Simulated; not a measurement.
# A plane-wave run on CdTe₃

Input file of the program:

```yaml
crystal:
  lattice:
    - [6.19369723, -0.0429572, -0.01232765]
    - [-0.0429572, 6.08736988, -0.07812229]
    - [-0.01232765, -0.07812229, 6.12952532]
  atoms:
    - { symbol: Cd, position: [0.9403, 0.005736, 0.968297] }
    - { symbol: Te, position: [0.463529, 0.99069, 0.514789] }
    - { symbol: Te, position: [0.007029, 0.527821, 0.533505] }
    - { symbol: Te, position: [0.521633, 0.509143, 0.96941] }
kpoints:
  mp_grid: { grid: [2, 2, 2], shift: [0, 0, 0] }
magnetization:
  spin_polarized: false
scf:
  occupations: { method: fermi_dirac }
hamiltonian:
  pseudopotentials: { kind: paw }
  xc: pbe0
basis:
  ecutwfc: 420
  fft_grid_basis: typed
output:
  forces: true
  stress: true
  eigenvalues: true
  bader: true
  populations: true
  elf: true
  write_potential: true
  volumetric_format: npy
  dos:
    e_range: [-12, 8]
    de: 0.05
    projected: { site_lists: { Cd: [Cd], Te: [Te] } }
    method: { smearing: { sigma: 0.1, scheme: gaussian } }
  write_density: true
```

Run as

```sh
dft run input.yaml --threads 2 --pin off --max-ram 5120MiB --backend cpu --events-out ev --progress --plain --runs-dir out
```

Parts of the output:

```
Free energy (F): -29201.9712 eV
Frozen-core exchange: fock
Harris-Foulkes:  -29201.9712 eV  (|F-HF|=8.37e-11)
Internal energy: -29201.9414 eV  (E = F + TS)
E sigma→0 (E₀):  -29201.9563 eV
Entropy (-TS):   -0.0298 eV (-7.454 meV/atom)
Fermi energy:    2.1875 eV
--- Forces (eV/Å), atoms counted from 1 ---
  atom   1  Cd    -0.3766    -0.0859    -0.2999
  atom   2  Te    -0.1232    -0.2687     0.2740
  atom   3  Te     0.2083     0.3548     0.3268
  atom   4  Te     0.2915    -0.0002    -0.3009
--- Stress (GPa, compression-positive) ---
       -6.5025      -0.7111       0.0196
       -0.7111      -7.1647      -0.2526
        0.0196      -0.2526      -6.7599
  P = ⅓ Tr σ = -6.8090 GPa (-68.090 kbar)
--- Löwdin populations: 4 sites ---
  site symbol       q [e]
     0     Cd     19.2979
     1     Te     16.2056
     2     Te     16.1914
     3     Te     16.1824
  spilling = 0.0018 (of n_electrons = 68.0000)
```

Origin: a known structure type with other elements, at an estimated volume, so it need not be a known compound. Caveats: the exchange threshold is loose for a stress; the SCF threshold is loose for a stress; hybrid functional on a coarse k mesh.

Question: What did the run cost?

Answer: Cost: 7 min on 2 threads of Intel(R) Xeon(R) Platinum 8259CL CPU @ 2.50GHz (Skylake/Cascade Lake), with other jobs on the host, peak memory 1.2 GiB (start from the program's own first density).
